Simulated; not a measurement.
# Cu started on a Ti site and Cu started on a Ti site, 4.59 Å apart on the ideal sites in rutile TiO2, 72 atoms, charge 0

All numbers come from an electronic-structure code (PAW, plane waves, no spin–orbit coupling) at the single k point (¼, ¼, ¼) without its symmetry partners. The atoms were relaxed with PBEsol in a fixed cell; other functionals are single points on those atoms unless said otherwise. The valence top and gap of the host come from its small cell on a dense mesh, with the band extrema sought between the mesh points, lined up by the mean potential, PBEsol gap 1.87 eV, r²SCAN gap 2.24 eV.

Cell: a = 9.183 Å, b = 9.183 Å, c = 8.817 Å, α = 90.00°, β = 90.00°, γ = 90.00°.

Nearest atoms after relaxation, from the placed atom (for vacancies from the middle of the vacant sites): O at 1.92 Å, O at 1.92 Å, O at 1.93 Å, O at 1.93 Å, O at 2.00 Å, O at 2.00 Å, Ti at 2.91 Å, Ti at 2.92 Å.

Chemical potentials μ are those of reference phases of the elements at zero temperature by the same functional (the usual solids, diamond for C, grey Sn, and the molecules H2, N2, O2, F2, Cl2, Br2 and S8).

```tsv
functional	E(defect) − E(host) − Σ nμ + q·E_VBM (eV)	monopole (eV)	alignment (eV)	formation energy at E_F = VBM (eV)	moment (μB)	wall time, shared host
PBEsol	19.13	0.00	0.00	19.13	2.0	7.4 s on NVIDIA GB200 (relaxation)
```

(1) Estimate the formation energy and moment that r²SCAN gives on these atoms.

r²SCAN one-electron levels near the gap (the ten most localised at most), from the host's valence top:

```
level (eV)  spin  filling  atoms sharing it  element of the atom with most weight
     -0.10    up     0.00              14.1                                    Cu
     -0.05    up     0.00              24.2                                spread
      0.36  down     0.00               9.4                                    Cu
      0.45  down     0.00               9.6                                    Cu
      0.54  down     0.00               9.5                                    Cu
      0.56  down     0.00               9.5                                    Cu
      2.41    up     0.00              28.0                                spread
      2.42  down     0.00              28.1                                spread
      2.50    up     0.00              24.7                                spread
      2.51  down     0.00              24.1                                spread
```

The charge may sit partly in a band of the host, at the cell's one k point and not at the band edge; then the formation energy is too high and the charge correction doesn't apply as it stands.

PBEsol tends to spread a hole over several anions where a hybrid would trap it on one, and single points on PBEsol atoms lack that distortion.

All elements are taken at their own reference at once; growth conditions shift these energies, within the limits that competing phases set.

One k point and a cell of this size can leave errors of several tenths of an eV in such numbers.

Results:

(1) 19.91 eV at E_F = VBM, moment 2.0 μB.
